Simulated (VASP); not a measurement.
CsBr (distorted zincblende): one LDA single-point calculation in two programs

```xyz
2
Lattice="0.0256 4.1097 4.1380 3.9857 0.1475 4.0161 4.1723 4.1743 -0.0390" Properties=species:S:1:pos:R:3 pbc="T T T"
Cs    8.1694    8.3852    8.0731
Br    2.0452    2.1045    2.0611
```

Datasets and cutoffs are each program's own. VASP's cell holds 16 valence electrons and the unnamed code's 16. LDA means the Perdew–Zunger form with relativistic exchange in VASP and the Perdew–Wang form in the unnamed code. The unnamed code's stress includes a Pulay correction; VASP's doesn't.

Cutoffs: 520 eV in VASP, 420 eV in the unnamed code. k meshes: 6×6×6 and 6×6×6.

|  | VASP | unnamed code |
| --- | --- | --- |
| gap between bands v and c on the k mesh | 3.75 eV | 3.75 eV |
| least direct gap on the k mesh | 3.94 eV | 3.93 eV |
| pressure | -0.8 GPa | -0.8 GPa |
| largest force | 0.17 eV/Å | 0.16 eV/Å |

Forces (eV/Å), VASP:

| atom | Fx | Fy | Fz |
| --- | --- | --- | --- |
| Cs | 0.059 | -0.041 | 0.149 |
| Br | -0.059 | 0.041 | -0.149 |

unnamed code:

```csv
atom,Fx,Fy,Fz
Cs,0.056,-0.039,0.143
Br,-0.056,0.039,-0.143
```

The LDA single point behind this (2 atoms in its input) needed 4 min on one MPI rank of Intel Xeon Platinum 8488C. Launch command: `mpirun -np 1 vasp_std`. The host was shared, so the time is rough.
